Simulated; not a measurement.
Method: DFT PBE, scalar-relativistic, plane waves, PAW. Settings: cutoff 420 eV, Γ-centred meshes spaced at most about 0.3 Å⁻¹, and about 0.25 Å⁻¹ or finer for metals (2π included), Gaussian smearing. No spin polarisation in the final relaxations.

Each of these unrelaxed guesses is relaxed in cell and atoms within its symmetry. A guess keeps its type if space group and coordination stay and the shape of the cell changes little (axis ratios within about 15 %, angles within 6°); the volume may change.

1. Mg2Te3O

```cif
data_structure
_symmetry_space_group_name_H-M 'P6mm'
_symmetry_Int_Tables_number 183
_cell_length_a 6.0749
_cell_length_b 6.0749
_cell_length_c 4.2668
_cell_angle_alpha 90.000
_cell_angle_beta 90.000
_cell_angle_gamma 120.000
_cell_volume 136.37
loop_
_atom_site_label
_atom_site_type_symbol
_atom_site_symmetry_multiplicity
_atom_site_Wyckoff_symbol
_atom_site_fract_x
_atom_site_fract_y
_atom_site_fract_z
_atom_site_occupancy
Mg1 Mg 2 b 0.66667 0.33333 0.96314 1
Te1 Te 3 c 0.50000 0.50000 0.45952 1
O1 O 1 a 0.00000 0.00000 0.88881 1
```

2. ZrZn3N2

```cif
data_structure
_symmetry_space_group_name_H-M 'P6/mmm'
_symmetry_Int_Tables_number 191
_cell_length_a 3.8607
_cell_length_b 3.8607
_cell_length_c 6.4771
_cell_angle_alpha 90.000
_cell_angle_beta 90.000
_cell_angle_gamma 120.000
_cell_volume 83.61
loop_
_atom_site_label
_atom_site_type_symbol
_atom_site_symmetry_multiplicity
_atom_site_Wyckoff_symbol
_atom_site_fract_x
_atom_site_fract_y
_atom_site_fract_z
_atom_site_occupancy
Zr1 Zr 1 a 0.00000 0.00000 0.00000 1
Zn1 Zn 3 g 0.50000 0.00000 0.50000 1
N1 N 2 e 0.00000 0.00000 0.37293 1
```

3. Ge2N

```cif
data_structure
_symmetry_space_group_name_H-M 'I4/mmm'
_symmetry_Int_Tables_number 139
_cell_length_a 4.2125
_cell_length_b 4.2125
_cell_length_c 5.4614
_cell_angle_alpha 90.000
_cell_angle_beta 90.000
_cell_angle_gamma 90.000
_cell_volume 96.91
loop_
_atom_site_label
_atom_site_type_symbol
_atom_site_symmetry_multiplicity
_atom_site_Wyckoff_symbol
_atom_site_fract_x
_atom_site_fract_y
_atom_site_fract_z
_atom_site_occupancy
Ge1 Ge 4 d 0.00000 0.50000 0.25000 1
N1 N 2 a 0.00000 0.00000 0.00000 1
```

Question: Which guesses survive the relaxation?

Answer: Guess 3 keeps its type.

```
guess  kept  start group  end group  V start (Å³/atom)  V end  b/a and c/a, end over start  nearest neighbours start  nearest neighbours end
    1    no         P6mm     P6/mmm               22.7   28.5                            -          Mg 6, O 18, Te 8         Mg 6, O 6, Te 4
    2    no       P6/mmm     P6/mmm               13.9   19.6                   1.00, 0.62           N 1, Zn 8, Zr 2         N 1, Zn 8, Zr 2
    3   yes       I4/mmm     I4/mmm               16.2   16.5                   1.00, 0.97                 Ge 6, N 8               Ge 6, N 8
```

Neighbours count within 15 % of an atom's shortest distance; end groups are read at 0.02 Å (0.05 Å in metals).

These runs have no spin–orbit coupling, which can matter for Te. In Ge2N I4/mmm an odd number of electrons in the primitive cell allows no gap without spin; a larger cell or a magnetic state could open one. O stands nearly free of neighbours here, and without spin polarisation the energy of such atoms comes out too high. A magnetic state wasn't ruled out in cells without spin, among them Ge2N I4/mmm. Cells relaxed within their symmetry can be saddle points.

Run times: 3 of the runs behind this (PBE cell relaxation; inputs of 3 to 6 atoms) needed 3 to 5.9 min of wall time each, on one thread of AMD EPYC (Zen 3) or Intel Xeon at 2.5 GHz (Skylake/Cascade Lake). Launch command: `dft run input.yaml --threads 1 --pin off --max-ram 2560MiB --backend cpu --events-out ev --progress --plain --runs-dir out`. The hosts were shared, so the times are rough. The program was a development build.
